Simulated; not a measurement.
# Computed properties of Ga4PN3 (ordering on zincblende)

All numbers come from a plane-wave code. The calculation is non-magnetic, and the structure need not be a phase that has been made.

Structure: Ga4PN3, ordered on the zincblende lattice (P-4m2) with 8 atoms a cell, at its r2SCAN minimum. The symmetry is P-4m2 (No. 115, tetragonal); a = 3.367 Å, c = 9.361 Å in the conventional setting, 13.27 Å³ an atom. Around N lie 4 Ga at 1.98–2.00 Å; around Ga lie 4 N at 1.98 Å; around N lie 4 Ga at 1.98 Å; around Ga lie 2 N at 2.00 Å and 2 P at 2.26 Å; around P lie 4 Ga at 2.26 Å.

Relaxed lattice by functional, symmetry kept:
```csv
functional,k mesh,a (Å),c (Å),volume (Å³/atom)
PBE,8×8×4,3.401,9.490,13.72
r2SCAN,8×8×4,3.367,9.361,13.27
```

On this one geometry the levels give:
```json
{"level": "PBE", "k mesh": "8×8×4", "gap (eV)": "none (overlap 0.35)", "kind": "–", "edges": "–", "least direct gap (eV)": "–"}
{"level": "PBE+SOC", "k mesh": "8×8×4", "gap (eV)": "none (overlap 0.34)", "kind": "–", "edges": "–", "least direct gap (eV)": "–"}
{"level": "r2SCAN", "k mesh": "8×8×4", "gap (eV)": "none (overlap 0.17)", "kind": "–", "edges": "–", "least direct gap (eV)": "–"}
{"level": "HSE06", "k mesh": "4×4×2", "gap (eV)": "0.36", "kind": "indirect", "edges": "X → Γ", "least direct gap (eV)": "0.75"}
```
All runs use a smearing of 0.02 eV.
Wave cutoffs: 420 eV, 500 eV (r2SCAN).
Points off the special ones are mesh points or PBE's searched band edges, reused at the other levels.

With HSE06 the valence top lies at X and the conduction bottom at Γ, 0.36 eV higher; the smallest vertical gap, at Γ, is 0.75 eV. PBE+SOC gives no gap: the lowest nominally empty band dips 0.34 eV below the top of the last filled one (its bottom at Γ–Z (0.10 of the way from Γ), the top at X), so the cell is a metal or semimetal at this level.

The levels disagree on the kind of gap: indirect with HSE06; no gap with PBE, PBE+SOC, r2SCAN.

Only the levels marked +SOC include spin-orbit coupling.

The meshes of the hybrids are coarse, so their gaps aren't converged to the digits shown.
